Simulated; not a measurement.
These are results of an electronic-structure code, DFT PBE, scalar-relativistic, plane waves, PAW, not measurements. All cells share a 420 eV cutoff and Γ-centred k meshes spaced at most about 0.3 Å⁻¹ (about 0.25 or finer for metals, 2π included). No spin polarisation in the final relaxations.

These are static total energies at zero pressure.

Two relaxed structures of NbMo2S6:

A.

```yaml
crystal:
  lattice:
    - [5.62565, 0.00000, 0.00000]
    - [-2.81283, 4.87196, 0.00000]
    - [0.00000, 0.00000, 6.95613]
  atoms:
    - { symbol: Nb, position: [0.00000, 0.00000, 0.00000] }
    - { symbol: Mo, position: [0.66667, 0.33333, 0.00000] }
    - { symbol: Mo, position: [0.33333, 0.66667, 0.00000] }
    - { symbol: S, position: [0.66370, 0.66370, 0.22621] }
    - { symbol: S, position: [0.33630, 0.00000, 0.22621] }
    - { symbol: S, position: [0.00000, 0.33630, 0.22621] }
    - { symbol: S, position: [0.00000, 0.66370, 0.77379] }
    - { symbol: S, position: [0.66370, 0.00000, 0.77379] }
    - { symbol: S, position: [0.33630, 0.33630, 0.77379] }
```

B.

```yaml
crystal:
  lattice:
    - [3.23957, 0.00000, 0.00000]
    - [-1.61979, 2.80555, 0.00000]
    - [0.00000, 0.00000, 27.91967]
  atoms:
    - { symbol: Nb, position: [0.66667, 0.33333, 0.00000] }
    - { symbol: Mo, position: [0.33333, 0.66667, 0.75322] }
    - { symbol: Mo, position: [0.33333, 0.66667, 0.24678] }
    - { symbol: S, position: [0.33333, 0.66667, 0.05726] }
    - { symbol: S, position: [0.66667, 0.33333, 0.80852] }
    - { symbol: S, position: [0.66667, 0.33333, 0.30212] }
    - { symbol: S, position: [0.33333, 0.66667, 0.94274] }
    - { symbol: S, position: [0.66667, 0.33333, 0.69788] }
    - { symbol: S, position: [0.66667, 0.33333, 0.19148] }
```

Question: Which form is favoured at zero pressure, and by what margin per atom?

Answer: B is lower, by 176 meV/atom. A has space group P-31m (No. 162), 21.2 Å³/atom and no gap on its mesh; B has space group P-6m2 (No. 187), 28.2 Å³/atom and no gap. In A, Nb is surrounded by 6 S at 2.46 Å and 6 Mo at 3.25 Å; Mo is surrounded by 6 S at 2.44 Å, 3 Mo at 3.25 Å and 3 Nb at 3.25 Å; S has 2 Mo at 2.44 Å and 1 Nb at 2.46 Å. In B, Nb has 6 S at 2.46 Å; Mo has 6 S at 2.43 Å; around S on its first site lie 3 Nb at 2.46 Å; 2 more sites not described. Both come from invented guesses.

No dispersion correction is applied, so the spacing and binding between layers, chains or molecules are poorly described (P-31m, P-6m2), and this can change margins and order among such cells. In P-31m, P-6m2 an odd number of electrons in the primitive cell allows no gap without spin; a larger cell or a magnetic state could open one. Cells relaxed within their symmetry can be saddle points.

The 176 meV/atom preference for B most likely reflects metal coordination. The coordinates place Nb and Mo in octahedra in A and in trigonal prisms in B. A prismatic field separates a low-lying, largely dz²-derived band from the other d states. Formally d² Mo(IV) can fill this band, whereas in an undistorted octahedral layer the same electrons only partly occupy the t2g manifold. Nb(IV), with one d electron fewer, gains less and leaves its band half filled, which fits the absence of a gap in B.

Metal–sulfur distances are nearly the same in both forms, so bond length does not explain the preference. Nor does B's larger volume indicate looser bonding: its cell holds a three-layer stack, with NbS2 between two MoS2 layers, separated from its images by a wide empty region. It therefore represents a slab rather than a compact bulk polymorph. Because A mixes the metals within each layer while B segregates them, the margin does not establish a tendency towards segregation; that would need a mixed prismatic layer for comparison.

Of two of the runs behind this (PBE cell relaxation; inputs of 9 atoms), the shorter took 4 min of wall time and the longer 7 min, on one thread of Arm Neoverse V1. Launch command: `dft run input.yaml --threads 1 --pin off --max-ram 2560MiB --backend cpu --events-out ev --progress --plain --runs-dir out`. The hosts were shared, and the program was a development build.
